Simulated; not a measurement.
All numbers below come from an electronic-structure code, DFT PBE, scalar-relativistic, plane waves, PAW. All cells share a 420 eV cutoff and Γ-centred k meshes spaced about 0.3 Å⁻¹ or finer (0.25 for metals, 2π included). No spin polarisation in the final relaxations.

These are static total energies at zero pressure. All come from trial cells, and lower structures may exist.

Question: Which of these relaxed structures of La3YO2 is the lowest in energy?
A. Space group R-3m (No. 166), trigonal, a = 7.821 Å, c = 9.315 Å. La is surrounded by 2 O at 2.42 Å, 4 Y at 3.84–3.91 Å and 8 La at 3.84–3.91 Å; Y has 2 O at 2.23 Å and 12 La at 3.84–3.91 Å; O is surrounded by 1 Y at 2.23 Å and 3 La at 2.42 Å.
B. Space group P4/mmm (No. 123), tetragonal, a = 5.301 Å, c = 4.867 Å. Around La on a site of symmetry 4/mmm lie 2 O at 2.43 Å, 8 La at 3.60 Å and 4 Y at 3.75 Å; La on a site of symmetry mmm is surrounded by 4 O at 2.65 Å, 4 Y at 3.60 Å and 8 La at 3.60–3.75 Å; Y has 2 O at 2.43 Å and 12 La at 3.60–3.75 Å; O on its first site is surrounded by 2 La at 2.43 Å and 4 La at 2.65 Å; 1 more site not described.
C. Space group Pm (No. 6), monoclinic, a = 5.936 Å, b = 3.690 Å, c = 6.269 Å, β = 92.6°. Around La on its first site lie 3 O at 2.54–2.66 Å, 10 La at 3.56–3.69 Å, 1 Y at 3.59 Å and 1 Y at 4.07 Å; La on its second site is surrounded by 3 O at 2.53–2.65 Å, 4 Y at 3.54–3.59 Å and 8 La at 3.64–3.87 Å; Y has 1 O at 2.33 Å, 2 O at 2.49 Å, 9 La at 3.54–3.64 Å, 2 Y at 3.69 Å and 1 La at 4.07 Å; O on its first site is surrounded by 1 Y at 2.33 Å and 5 La at 2.54–2.65 Å; 2 more sites not described.
D. Space group R-3m (No. 166), trigonal, a = 3.577 Å, c = 36.791 Å. La on a site of symmetry 3m has 3 O at 2.76 Å, 9 La at 3.58–3.77 Å and 3 Y at 3.62 Å; La on a site of symmetry -3m is surrounded by 12 La at 3.58–3.77 Å; Y has 6 O at 2.36 Å, 6 Y at 3.58 Å and 6 La at 3.62 Å; O is surrounded by 3 Y at 2.36 Å and 3 La at 2.76 Å.

Answer: B. It has space group P4/mmm (No. 123); the next, D, with space group R-3m (No. 166), lies 33 meV/atom higher. Counting O atoms around La and Y (those within 1.25 times the shortest such distance or 1.15 times the sum of covalent radii, 1.27 where that leaves under three; a plus sign parts nearer from farther groups; the shortest distance is added where it exceeds 1.18 times the sum of covalent radii; a slash parts the counts of unlike sites), the lowest has La 2/4, Y 2 and the next has La 3/2+12 from 5.0 Å, Y 6.

For metals, differences of a few meV/atom aren't resolved. Cells relaxed within their symmetry can be saddle points. Some candidate types were left out of the draw beforehand, so a known form may be missing.

Time and hardware: 8 of the runs behind this (PBE cell relaxation; inputs of 6 atoms) took 15 s to 5.3 min of wall time each (median 45 s), on one thread of Intel Xeon Platinum 8488C (Sapphire Rapids). Launch command: `dft run input.yaml --threads 1 --pin off --max-ram 2560MiB --backend cpu --events-out ev --progress --plain --runs-dir out`. The hosts were shared, so the times are rough. The program was a development build.
